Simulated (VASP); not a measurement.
# Y: generalised stacking fault

Y, P6_3/mmc (no. 194), 8 atoms in the cell. AM05, constrained relaxations along a path; PAW potentials Y_sv (PBE set).

Path: generalised stacking fault, a/3<10-10> on (0001); Layers in the cell: 8.

## Input

INCAR:
```
  ALGO = Normal
  EDIFF = 1E-6
  EDIFFG = -0.02
  ENCUT = 250
  GGA = AM
  IBRION = 2
  ISIF = 2
  ISMEAR = 1
  ISYM = 2
  KPAR = 8
  LASPH = True
  LCHARG = False
  LREAL = False
  LWAVE = False
  NELM = 100
  NSW = 100
  POTIM = 0.5
  PREC = Normal
  SIGMA = 0.2
```

KPOINTS:
```
k-points
0
Gamma
  14 14 2
```

POSCAR.step1:
```
Y
1.0
    3.6474000000      0.0000000000      0.0000000000
    1.8237000000      3.1587410578      0.0000000000
    0.0000000000      0.0000000000     22.9224000000
Y
8
Selective dynamics
Direct
   -0.3333333333      0.6666666667      0.0000000000  F F T
    0.0000000000      0.0000000000      0.1250000000  F F T
   -0.3333333333      0.6666666667      0.2500000000  F F T
    0.0000000000      0.0000000000      0.3750000000  F F T
   -0.3333333333      0.6666666667      0.5000000000  F F T
    0.0000000000      0.0000000000      0.6250000000  F F T
   -0.3333333333      0.6666666667      0.7500000000  F F T
    0.0000000000      0.0000000000      0.8750000000  F F T
```

POSCAR.step2:
```
Y
1.0
    3.6474000000      0.0000000000      0.0000000000
    1.8237000000      3.1587410578      0.0000000000
   -0.3647400000     -0.2105827372     22.9224000000
Y
8
Selective dynamics
Direct
   -0.3333333333      0.6666666667      0.0000000000  F F T
    0.0083333333      0.0083333333      0.1250000000  F F T
   -0.3166666667      0.6833333333      0.2500000000  F F T
    0.0250000000      0.0250000000      0.3750000000  F F T
   -0.3000000000      0.7000000000      0.5000000000  F F T
    0.0416666667      0.0416666667      0.6250000000  F F T
   -0.2833333333      0.7166666667      0.7500000000  F F T
    0.0583333333      0.0583333333      0.8750000000  F F T
```

POSCAR.step3:
```
Y
1.0
    3.6474000000      0.0000000000      0.0000000000
    1.8237000000      3.1587410578      0.0000000000
   -0.7294800000     -0.4211654744     22.9224000000
Y
8
Selective dynamics
Direct
   -0.3333333333      0.6666666667      0.0000000000  F F T
    0.0166666667      0.0166666667      0.1250000000  F F T
   -0.3000000000      0.7000000000      0.2500000000  F F T
    0.0500000000      0.0500000000      0.3750000000  F F T
   -0.2666666667      0.7333333333      0.5000000000  F F T
    0.0833333333      0.0833333333      0.6250000000  F F T
   -0.2333333333      0.7666666667      0.7500000000  F F T
    0.1166666667      0.1166666667      0.8750000000  F F T
```

POSCAR.step4:
```
Y
1.0
    3.6474000000      0.0000000000      0.0000000000
    1.8237000000      3.1587410578      0.0000000000
   -0.9118500000     -0.5264568430     22.9224000000
Y
8
Selective dynamics
Direct
   -0.3333333333      0.6666666667      0.0000000000  F F T
    0.0208333333      0.0208333333      0.1250000000  F F T
   -0.2916666667      0.7083333333      0.2500000000  F F T
    0.0625000000      0.0625000000      0.3750000000  F F T
   -0.2500000000      0.7500000000      0.5000000000  F F T
    0.1041666667      0.1041666667      0.6250000000  F F T
   -0.2083333333      0.7916666667      0.7500000000  F F T
    0.1458333333      0.1458333333      0.8750000000  F F T
```

POSCAR.step5:
```
Y
1.0
    3.6474000000      0.0000000000      0.0000000000
    1.8237000000      3.1587410578      0.0000000000
   -1.0942200000     -0.6317482116     22.9224000000
Y
8
Selective dynamics
Direct
   -0.3333333333      0.6666666667      0.0000000000  F F T
    0.0250000000      0.0250000000      0.1250000000  F F T
   -0.2833333333      0.7166666667      0.2500000000  F F T
    0.0750000000      0.0750000000      0.3750000000  F F T
   -0.2333333333      0.7666666667      0.5000000000  F F T
    0.1250000000      0.1250000000      0.6250000000  F F T
   -0.1833333333      0.8166666667      0.7500000000  F F T
    0.1750000000      0.1750000000      0.8750000000  F F T
```

POSCAR.step6:
```
Y
1.0
    3.6474000000      0.0000000000      0.0000000000
    1.8237000000      3.1587410578      0.0000000000
   -1.4589600000     -0.8423309487     22.9224000000
Y
8
Selective dynamics
Direct
   -0.3333333333      0.6666666667      0.0000000000  F F T
    0.0333333333      0.0333333333      0.1250000000  F F T
   -0.2666666667      0.7333333333      0.2500000000  F F T
    0.1000000000      0.1000000000      0.3750000000  F F T
   -0.2000000000      0.8000000000      0.5000000000  F F T
    0.1666666667      0.1666666667      0.6250000000  F F T
   -0.1333333333      0.8666666667      0.7500000000  F F T
    0.2333333333      0.2333333333      0.8750000000  F F T
```

POSCAR.step7:
```
Y
1.0
    3.6474000000      0.0000000000      0.0000000000
    1.8237000000      3.1587410578      0.0000000000
   -1.8237000000     -1.0529136859     22.9224000000
Y
8
Selective dynamics
Direct
   -0.3333333333      0.6666666667      0.0000000000  F F T
    0.0416666667      0.0416666667      0.1250000000  F F T
   -0.2500000000      0.7500000000      0.2500000000  F F T
    0.1250000000      0.1250000000      0.3750000000  F F T
   -0.1666666667      0.8333333333      0.5000000000  F F T
    0.2083333333      0.2083333333      0.6250000000  F F T
   -0.0833333333      0.9166666667      0.7500000000  F F T
    0.2916666667      0.2916666667      0.8750000000  F F T
```

Commands (each step's output is kept before the next begins):
```
cat potpaw_PBE.64/Y_sv/POTCAR > POTCAR
# POSCAR: c tilted by 0 of a/3<10-10> on (0001)
cp POSCAR.step1 POSCAR
mpirun -np 8 vasp_std > vasp.out
# POSCAR: c tilted by 0.2 of a/3<10-10> on (0001)
cp POSCAR.step2 POSCAR
mpirun -np 8 vasp_std > vasp.out
# POSCAR: c tilted by 0.4 of a/3<10-10> on (0001)
cp POSCAR.step3 POSCAR
mpirun -np 8 vasp_std > vasp.out
# POSCAR: c tilted by 0.5 of a/3<10-10> on (0001)
cp POSCAR.step4 POSCAR
mpirun -np 8 vasp_std > vasp.out
# POSCAR: c tilted by 0.6 of a/3<10-10> on (0001)
cp POSCAR.step5 POSCAR
mpirun -np 8 vasp_std > vasp.out
# POSCAR: c tilted by 0.8 of a/3<10-10> on (0001)
cp POSCAR.step6 POSCAR
mpirun -np 8 vasp_std > vasp.out
# POSCAR: c tilted by 1 of a/3<10-10> on (0001)
cp POSCAR.step7 POSCAR
mpirun -np 8 vasp_std > vasp.out
```

## Result

- Unstable fault energy (mJ/m²): 170
- Energy at the end of the slip (mJ/m²): 73
- Ionic steps, all stages: 56
- Electronic steps, all stages: 658

Energy along the slip:

| Share of the slip | Fault energy (mJ/m²) |
|---|---|
| 0 | 0 |
| 0.2 | 59 |
| 0.4 | 148 |
| 0.5 | 168 |
| 0.6 | 166 |
| 0.8 | 113 |
| 1 | 73 |

Limits: the faults repeat once a cell, and the in-plane lattice is that of the given cell.

VASP 6.6.1 took 3375 s on 8 cores (AMD EPYC 7R13 (Zen 3)), a shared host.
